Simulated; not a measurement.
# Si on Mg(0001): change of the work function

Aim: the work function of Mg(0001) at several coverages of Si (fcc site), and the dipole that each adsorbate carries.

Calculated with an electronic-structure code; plane-wave DFT, PBE, built-in PAW.

**1. The starting structure**

The cell holds 4 atoms: 4 Mg. Cell: a = 3.210 Å, b = 3.210 Å, c = 25.820 Å, α = 90.0°, β = 90.0°, γ = 60.0°. Vacuum lies along c.

**2. The clean slab**

The bare slab comes first, as the zero from which every change is counted. The two lowest layers are held at bulk places and the upper ones relax. The dipole correction removes the false field that a one-sided slab makes across the periodic vacuum, so each face gets a flat vacuum level of its own.

File input.yaml:

```yaml
crystal:
  lattice:
    - [3.21, 0.0, 0.0]
    - [1.605, 2.7799415461, 0.0]
    - [0.0, 0.0, 25.81956]
  atoms:
    - { symbol: Mg, position: [0.6666666667, 0.6666666667, 0.3485729424] }
    - { symbol: Mg, position: [0.0, 0.0, 0.4495243141] }
    - { symbol: Mg, position: [0.6666666667, 0.6666666667, 0.5504756859] }
    - { symbol: Mg, position: [0.0, 0.0, 0.6514270576] }
kpoints:
  mp_grid: { grid: [12, 12, 1] }
hamiltonian:
  xc: pbe
scf:
  occupations: { method: fermi_dirac, width: 0.1 }
  convergence: { dr2_threshold: 1.0e-08 }
efield:
  axis: 3
  dipole_correction: true
  ramp_position: 0.97
  ramp_width: 0.06
relax:
  f_tol: 0.02
  max_steps: 60
  constraints: [{ sites: [0, 1] }]
output:
  write_potential: true
  write_density: true
  volumetric_format: npy
```

On the command line:

```sh
$ dft run input.yaml --threads 4 --pin off --max-ram 16384MiB --backend cpu --events-out ev --progress --plain --runs-dir out
```

Numbers of over 12 decimals in the logs are rounded to 6 here.

Output:

```text
Engine: dft, aarch64-unknown-linux-gnu
Pseudopotentials: kind: paw
Pseudopotential: Mg, paw, valence charge 10, recommended cutoff 420 eV (normal), Mg.paw
Functional definition: PBE
  parameter kappa = 0.804
  parameter beta = 0.066725
  exchange = pbe_x(kappa = kappa, mu = beta*pi^2/3)
  correlation = pbe_c(beta = beta)
Crystal: 4 atoms, lattice volume = 230.404 Å³
Basis set: ecut = 420 eV, 4575 PW (Γ), exchange–correlation on 48×48×360 points (8 copies of the dense FFT grid, shifted against one another)
Bands: 24, of which v1, the nominal top of the filled ones, is band 20 counted from 1 (19 counted from 0)
Symmetry: 6 space group operations
k-points: 19 of 144 (time reversal used)
Non-local potential: Mg, projectors of the file, l = 0: 3, l = 1: 2, l = 2: 1
PAW form: soft (Blöchl's): semilocal exchange-correlation on the pseudo side does not see the compensation charge
PAW one-centre angular grid: Mg, 110 points (default); XC on 64 Gauss nodes
Initial density: superposition of atomic densities (neutral atoms: chi_scale 0, normalization atom), corrected by the library's trained network
Initial wavefunctions: pseudopotential atomic-orbital guess
Functional: x = pbe(κ = 0.804, μ = 0.219515), c = pbe(β = 0.066725)
SCF iter   1: F=—  HF=-7694.613554 eV  |F-HF|=—  |Δ(HF+E_count)|=         —  Δρ=7.47e-4  dr2=5.39e-3  ethr=1.77e-3  p=0.000 e·Å  D=2.46e-14 V/Å  ΔV_dip=-0.00 eV  dr2_dipole=1.19e-8  V_vac-E_F(+/−)=3.79/3.79 eV  ⟨swp⟩=8.1  Hψ=2477  notcnv=0
efield: sawtooth ramp at fractional position 0.9700 (set: `efield.ramp_position`, or a place that a band, a saddle search or an elastic batch's reference lends), width 0.0600; the density the first Hamiltonian is built on has a dipole p = 0.000 e·Å; the dipole correction subtracts the counter field D = 2.46e-14 V/Å, which shifts the + side's vacuum level by -0.00 eV against the − side's; the planar-averaged density in the ramp window peaks in size at 1.5e-5 e/Å³
preconditioner: auto → LDOS  [metal: Δε(μ)=0.163 eV  Ē_g=4.548 eV  σ=0.100 eV  W_gap=0.39  n_scr=16 (ndim 8)  ℏωp=6.9 eV  f_vac=0.528  D(μ)=2.23/eV (n_scr^D=10)  β→1.0]
SCF iter   2: F=—  HF=-7694.613895 eV  |F-HF|=—  |Δ(HF+E_count)|=   3.41e-4  Δρ=2.82e-4  dr2=3.90e-4  ethr=1.35e-5  p=0.000 e·Å  D=1.21e-5 V/Å  ΔV_dip=-0.00 eV  dr2_dipole=1.36e-8  V_vac-E_F(+/−)=3.82/3.82 eV  ⟨swp⟩=2.1  Hψ=706  notcnv=0
SCF iter   3: F=—  HF=-7694.613927 eV  |F-HF|=—  |Δ(HF+E_count)|=   3.18e-5  Δρ=9.30e-5  dr2=4.23e-5  ethr=9.74e-7  p=-0.000 e·Å  D=-5.78e-8 V/Å  ΔV_dip=0.00 eV  dr2_dipole=1.56e-10  V_vac-E_F(+/−)=3.80/3.80 eV  ⟨swp⟩=2.3  Hψ=617  notcnv=0
SCF iter   4: F=—  HF=-7694.613950 eV  |F-HF|=—  |Δ(HF+E_count)|=   2.27e-5  Δρ=2.68e-5  dr2=4.91e-6  ethr=1.06e-7  p=-0.000 e·Å  D=-1.87e-7 V/Å  ΔV_dip=0.00 eV  dr2_dipole=4.57e-11  V_vac-E_F(+/−)=3.79/3.79 eV  ⟨swp⟩=2.0  Hψ=527  notcnv=0
SCF iter   5: F=—  HF=-7694.613928 eV  |F-HF|=—  |Δ(HF+E_count)|=   2.16e-5  Δρ=6.90e-6  dr2=4.91e-7  ethr=1.23e-8  p=-0.000 e·Å  D=-1.87e-7 V/Å  ΔV_dip=0.00 eV  dr2_dipole=4.51e-11  V_vac-E_F(+/−)=3.79/3.79 eV  ⟨swp⟩=2.1  Hψ=509  notcnv=0
SCF iter   6: F=—  HF=-7694.613928 eV  |F-HF|=—  |Δ(HF+E_count)|=   2.89e-7  Δρ=1.60e-6  dr2=2.03e-8  ethr=1.23e-9  p=-0.000 e·Å  D=-9.95e-8 V/Å  ΔV_dip=0.00 eV  dr2_dipole=1.03e-12  V_vac-E_F(+/−)=3.79/3.79 eV  ⟨swp⟩=2.0  Hψ=530  notcnv=0
SCF iter   7: F=-7694.613928 eV  HF=-7694.613928 eV  |F-HF|=7.70e-10  |Δ(HF+E_count)|=   7.81e-9  Δρ=3.80e-7  dr2=3.37e-10  ethr=2.50e-11  p=-0.000 e·Å  D=-9.49e-9 V/Å  ΔV_dip=0.00 eV  dr2_dipole=6.65e-13  V_vac-E_F(+/−)=3.79/3.79 eV  ⟨swp⟩=8.7  Hψ=2636  notcnv=0
SCF 1 converged in 7 iterations: F = -7694.613928 eV  dr2 = 3.37e-10
  greatest PAW one-centre occupation: 1.000 electrons in one spin orbital (limit 2), on the Mg atom at site 2 (counted from 0), in its partial waves of l = 0
relax step   1: F+E_penalty+E_count = -7694.61392834 eV  Δ(F+E_penalty+E_count) = +0.000e0 eV  max|allowed force component| = 4.415e-2 eV/Å  Δτ_max = 0.0000 Å  (7 SCF iters, accepted)
Initial density: handed on by an earlier stage of this run
Initial wavefunctions: those handed on with the density
iter 1 solved again at ethr=7.55e-6 eV; its pass at ethr=3.10e-3 eV (dr2=3.02e-3 eV) is discarded
SCF iter   1: F=—  HF=-7694.614720 eV  |F-HF|=—  |Δ(HF+E_count)|=         —  Δρ=2.19e-4  dr2=9.85e-4  ethr=7.55e-6  p=-0.000 e·Å  D=-2.58e-8 V/Å  ΔV_dip=0.00 eV  dr2_dipole=5.18e-5  V_vac-E_F(+/−)=3.79/3.79 eV  ⟨swp⟩=2.3  Hψ=1585  notcnv=0
efield: sawtooth ramp at fractional position 0.9700 (set: `efield.ramp_position`, or a place that a band, a saddle search or an elastic batch's reference lends), width 0.0600; the density the first Hamiltonian is built on has a dipole p = -0.000 e·Å; the dipole correction subtracts the counter field D = -2.58e-8 V/Å, which shifts the + side's vacuum level by +0.00 eV against the − side's; the planar-averaged density in the ramp window peaks in size at 3.7e-7 e/Å³
preconditioner: auto → LDOS  [metal: Δε(μ)=0.173 eV  Ē_g=4.535 eV  σ=0.100 eV  W_gap=0.41  n_scr=16 (ndim 8)  ℏωp=6.9 eV  f_vac=0.529  D(μ)=2.24/eV (n_scr^D=10)  β→1.0]
SCF iter   2: F=—  HF=-7694.614661 eV  |F-HF|=—  |Δ(HF+E_count)|=   5.90e-5  Δρ=7.35e-5  dr2=3.77e-5  ethr=2.46e-6  p=-0.000 e·Å  D=-6.75e-5 V/Å  ΔV_dip=0.00 eV  dr2_dipole=1.71e-6  V_vac-E_F(+/−)=3.79/3.79 eV  ⟨swp⟩=2.0  Hψ=503  notcnv=0
SCF iter   3: F=—  HF=-7694.614690 eV  |F-HF|=—  |Δ(HF+E_count)|=   2.95e-5  Δρ=2.08e-5  dr2=3.89e-6  ethr=9.43e-8  p=0.000 e·Å  D=9.60e-5 V/Å  ΔV_dip=-0.00 eV  dr2_dipole=1.73e-10  V_vac-E_F(+/−)=3.79/3.79 eV  ⟨swp⟩=2.0  Hψ=776  notcnv=0
SCF iter   4: F=—  HF=-7694.614664 eV  |F-HF|=—  |Δ(HF+E_count)|=   2.60e-5  Δρ=5.71e-6  dr2=4.02e-7  ethr=9.73e-9  p=0.000 e·Å  D=1.11e-4 V/Å  ΔV_dip=-0.00 eV  dr2_dipole=1.70e-8  V_vac-E_F(+/−)=3.79/3.79 eV  ⟨swp⟩=2.0  Hψ=522  notcnv=0
SCF iter   5: F=-7694.614664 eV  HF=-7694.614664 eV  |F-HF|=2.90e-9  |Δ(HF+E_count)|=   3.01e-8  Δρ=1.43e-6  dr2=7.83e-9  ethr=2.50e-11  p=0.000 e·Å  D=1.31e-4 V/Å  ΔV_dip=-0.00 eV  dr2_dipole=1.09e-9  V_vac-E_F(+/−)=3.79/3.79 eV  ⟨swp⟩=7.8  Hψ=2951  notcnv=0
SCF 2 converged in 5 iterations: F = -7694.614664 eV  dr2 = 7.83e-9
  greatest PAW one-centre occupation: 1.000 electrons in one spin orbital (limit 2), on the Mg atom at site 1 (counted from 0), in its partial waves of l = 0
relax step   2: F+E_penalty+E_count = -7694.61466413 eV  Δ(F+E_penalty+E_count) = -7.358e-4 eV  max|allowed force component| = 1.544e-2 eV/Å  Δτ_max = 0.0287 Å  (5 SCF iters, accepted)
NSCF: frozen V_eff on 19 k-points
the band table was solved once a step of the walk had ended and its energy, with any forces and stress, was formed, with the checks that follow a solve (2497 applications of the Hamiltonian). They found nothing against the state; the energy, forces and stress were not computed again (output.eigenvalues in the input reference)
WARN: The output density's exchange-correlation potential varies sharply where the density is thin. Do not read a vacuum level from v_tot or v_xc, or from such a field of the output density. On a cell that repeats whose density bears no net charge and no dipole along the vacuum's axis use v_es (v_loc + v_h of the components); under efield.dipole_correction with no amplitude use v_es + v_field, which holds any externa [...]
SCF converged after 5 iterations
Free energy (F): -7694.614664 eV
Harris-Foulkes:  -7694.614664 eV  (|F-HF|=2.90e-9)
Internal energy: -7694.543245 eV  (E = F + TS)
E sigma→0 (E₀):  -7694.578954 eV
Entropy (-TS):   -0.071420 eV (-17.855 meV/atom)
Fermi energy:    0.029478 eV
Dipole field:    D = 0.000172 V/Å  (p = 0.000219 e·Å, saw-weighted, corrected)
Work function:   Φ+ = 3.7873 eV   Φ− = 3.7918 eV
Levels:          The Fermi level and band energies are counted from a zero that moves with the ramp; work functions are not
--- Per-component energies (eV) ---
  E_band       = -1655.090313
  E_kinetic    = 297.500953
  E_local      = -32041.579238  (includes V_loc(G=0)·N_el)
  E_nonlocal   = 383.077103
  E_hartree    = 14982.417456
  E_xc         = -112.093321
  E_vxc        = -144.525410  (∫ρ·V_xc dr)
  E_paw        = -1170.697246  (= ΣΔE_a)
  E_vpaw       = -114.398191  (= ΣTr[D̂ρ^β])
  E_aug_tail   = -0.000015  (compensation charges beyond the density's cutoff)
  E_efield     = 0.000000  (sawtooth field / dipole correction)
  E_vefield    = -0.000058  (∫n·V_field dr)
  E_ewald      = 9966.831063
  E_smearing   = -0.071420  (= −TS)
  E_closure    = -0.000000  (closes the sum)
  Σ components = -7694.614664   (vs F -7694.614664, Δ=0.00e0)
--- Forces (eV/Å), atoms counted from 1 ---
  atom   1  Mg    -0.00000000     0.00000000    -0.04352536
  atom   2  Mg     0.00000000    -0.00000000     0.03942650
  atom   3  Mg    -0.00000000     0.00000000    -0.01135302
  atom   4  Mg     0.00000000    -0.00000000     0.01543563
  max |Σ_I F_I| component: 1.63e-5 eV/Å
--- Band table (eV; the first three rows and the last of 19) ---
  k-point 0: bands = [... 16 lower, -6.5118, -5.7358, -4.4563, -2.7079, -0.9499, 1.2324, 2.8336, 3.6962]
  k-point 1: bands = [... 16 lower, -6.3761, -5.6010, -4.3227, -2.5750, -0.8237, 1.3598, 2.9633, 3.8279]
  k-point 2: bands = [... 16 lower, -5.9704, -5.1979, -3.9232, -2.1781, -0.4451, 1.7374, 3.3475, 4.2198]
  k-point 18: bands = [... 16 lower, -0.2640, -0.2571, -0.2503, 0.4095, 0.4203, 0.4303, 1.5893, 2.1911]
--- Relaxed structure (2 steps of the walk, 2 accepted, 0 SCFs on fresh bases) ---
  F+E_penalty+E_count = -7694.61466413 eV   max|allowed force component| = 1.544e-2 eV/Å
  atoms:
    - { symbol: Mg, position: [0.666667, 0.666667, 0.348573] }
    - { symbol: Mg, position: [0.0, 0.0, 0.449524] }
    - { symbol: Mg, position: [0.666667, 0.666667, 0.550673] }
    - { symbol: Mg, position: [0, 0, 0.652538] }
```

Wall time 3.8 s (4 threads of Arm Neoverse V1, shared host); peak memory 0.5 GiB.

Relaxation path:

```tsv
step	energy less that of the first step (eV)	largest force component (eV/Å)
1	0.0000	0.0442
2	-0.0007	0.0154
```

The run keeps the 6 symmetry operations that it works with, so distortions that break them were not tested.

The atoms that moved most (Å):

```tsv
atom	dx	dy	dz	length
Mg4	0.000	0.000	0.029	0.029
Mg3	0.000	0.000	0.005	0.005
```

The relaxed structure:

```cif
data_structure
_symmetry_space_group_name_H-M 'P 1'
_symmetry_Int_Tables_number 1
_cell_length_a 3.2100
_cell_length_b 3.2100
_cell_length_c 25.8196
_cell_angle_alpha 90.000
_cell_angle_beta 90.000
_cell_angle_gamma 60.000
_cell_volume 230.40
loop_
_atom_site_label
_atom_site_type_symbol
_atom_site_fract_x
_atom_site_fract_y
_atom_site_fract_z
_atom_site_occupancy
Mg1 Mg 0.66667 0.66667 0.34857 1
Mg2 Mg 0.00000 0.00000 0.44952 1
Mg3 Mg 0.66667 0.66667 0.55067 1
Mg4 Mg 0.00000 0.00000 0.65254 1
```

Numbers from this step:

- energy at zero smearing: -7694.5790 eV
- work function, upper face: 3.787 eV
- dipole along the normal: 2.19e-4 e·Å

Running mean over 2.60652 Å of the planar mean; the ramp of the sawtooth is left out. The electron's electrostatic potential energy less the Fermi level by z:

```tsv
z (Å)	electron's electrostatic potential energy less the Fermi level (eV)
4	3.79
5	3.78
6	3.64
7	2.60
8	-2.09
9	-4.02
10	-4.04
11	-4.01
12	-3.99
13	-3.98
14	-4.00
15	-3.95
16	-3.97
17	-3.95
18	-1.31
19	2.90
20	3.68
21	3.78
22	3.79
```

The relaxation took 2 steps and lowered the energy by 7.4e-4 eV; the largest force on the free atoms ends at 0.015 eV/Å.

The work function of the upper face is 3.79 eV.

(Continued in part 2 of 4.)

[Logs are printed without paths, hosts, clocks, repeated set-up lines and the standing remarks that a program may print on its own settings, such as how far it seeks lower states.]

[Hosts, paths, dates, database ids (printed as entryN), source tags and the programs' standing remarks are cut or masked in the printed files.]

[Maps of the electrostatic potential energy from the program leave out the sawtooth potential of an applied field or a dipole correction, so their vacuum need not be flat; planar profiles and work functions include it.]
